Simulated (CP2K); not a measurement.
Runs of CP2K 2026.2 on RuN. The structure is cubic, space group Fm-3m (No. 225). Conventional cell: a = 4.510 Å, b = 4.510 Å, c = 4.510 Å, α = 90.00°, β = 90.00°, γ = 90.00°. Ru (site symmetry m-3m) has 6 N at 2.25 Å as nearest neighbours. N (site symmetry m-3m) is surrounded by 6 Ru at 2.25 Å. The cell comes from a database or a generator and needn't be the stable form of this composition.

```tsv
task	level	points a segment of the path (NPOINTS)	bands added on the path	gap on the mesh (eV)	pressure (GPa)
single point	HLE16	-	-	none	-67.8
single point	PBE	-	-	none	-28.5
band structure	M06-L	8	6	none	-25.6
single point	RPBE	-	-	none	(a)
band structure	PBEsol	8	6	none	-36.9
```

Alike in all rows: potentials or basis POTENTIAL_UZH Ru GTH-PBE-q16, N GTH-PBE-q5; TZVP-MOLOPT-PBE-GTH basis; no spin polarisation; cell as given; k mesh 10 × 10 × 10; smearing fermi-dirac 0.05 eV.

Q: Estimate the missing entries.

A: (a) -24.7.

Caveats: the basis of atomic orbitals isn't converged, which shifts pressures, moduli and gaps; the potentials were made for another functional, which shifts forces and pressure (some runs); the pressure on the cell as given is tens of GPa (some runs); the potentials were made for a functional far from this one (some runs); the cell as given lies far from equilibrium (some runs).

A k mesh can miss the band edges, and the runs leave out spin-orbit coupling on Ru.

A gap of «none» marks a metal or a gap under the smearing width.

Wall times with 2 atoms in the input: PBE single point, 63 s; RPBE single point, 64 s; PBEsol band structure, 65 s; HLE16 single point, 1.8 min; M06-L band structure, 3.3 min. They ran on one thread of Arm Neoverse V2. Launch command of the longest: `OMP_NUM_THREADS=1 cp2k.psmp -i run_bands.inp -o run_bands.out`. Each time covers all that its run computed. The hosts were shared, so the times are rough.
